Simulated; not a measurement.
Fe, hcp: geometry optimisation

These are results of DFT, BLYP, plane waves (420 eV) with PAW, scalar-relativistic, not measurements. The PAW files were generated under PBE, with cores re-solved for the functional.

k-point mesh 14×14×8, Fermi-Dirac smearing 0.05 eV, starting moments 2.50, -2.50 μB. Cell and atoms relax.

Starting structure:

```cif
data_structure
_symmetry_space_group_name_H-M 'P 1'
_symmetry_Int_Tables_number 1
_cell_length_a 2.5538
_cell_length_b 2.5538
_cell_length_c 4.1703
_cell_angle_alpha 90.000
_cell_angle_beta 90.000
_cell_angle_gamma 120.000
_cell_volume 23.55
loop_
_atom_site_label
_atom_site_type_symbol
_atom_site_fract_x
_atom_site_fract_y
_atom_site_fract_z
_atom_site_occupancy
Fe1 Fe 0.33333 0.66667 0.25000 1
Fe2 Fe 0.66667 0.33333 0.75000 1
```

**Question.** What cell does the relaxation end in?

**Answer.** P6_3/mmc with a = 2.497 Å, c = 3.931 Å (c/a = 1.575); 10.61 Å³ per atom against 11.78 at the start (-9.9 %).

**Question.** How much energy does the relaxation gain?

**Answer.** 46.3 meV per atom.

**Question.** Which magnetic state does it end in?

**Answer.** non-magnetic.

The BLYP relaxation behind this (2 atoms in its input) needed 62 s (wall time) on 2 threads of Intel Xeon 6975P-C (Granite Rapids). The host was shared, so the time is rough. The program was a development build.
